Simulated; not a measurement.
## Na, hcp: geometry optimisation

Level of theory: DFT, LDA (PW92), plane waves (420 eV) with PAW, scalar-relativistic. The PAW files were generated under PBE, with cores re-solved for the functional.

k-point mesh 10×10×5, Fermi-Dirac smearing 0.1 eV, no spin polarisation. Cell and atoms relax.

Starting structure:

```xyz
2
Lattice="3.7640 0.0000 0.0000 -1.8820 3.2598 0.0000 0.0000 0.0000 6.1467" Properties=species:S:1:pos:R:3 pbc="T T T"
Na    0.0000    2.1732    1.5367
Na    1.8820    1.0866    4.6100
```

Question: The pressure at the start is -0.9 GPa. By how much does the volume change?

Answer: From 37.71 to 33.52 Å³ per atom, -11.1 %. The final cell has a = 3.619 Å, c = 5.909 Å (c/a = 1.633).

Question: How much energy does the relaxation gain?

Answer: 12.7 meV per atom.

Path of the relaxation (the plane waves are chosen anew near the end, which can shift the energy a little):

| step | E − E(final) (meV/atom) | V (Å³/atom) | P (GPa) | max force (eV/Å) |
| --- | --- | --- | --- | --- |
| 0 | 12.68 | 37.709 | -0.87 | 0.000 |
| 1 | 8.36 | 36.845 | -0.73 | 0.000 |
| 2 | 0.26 | 32.809 | 0.17 | 0.000 |
| 3 | -0.06 | 33.517 | -0.02 | 0.000 |
| 4 | 0.00 | 33.517 | -0.02 | 0.000 |

Timing: the run behind this (2 atoms in its input) needed 4.2 s of wall time on 2 threads (processor not recorded). The program was a development build.
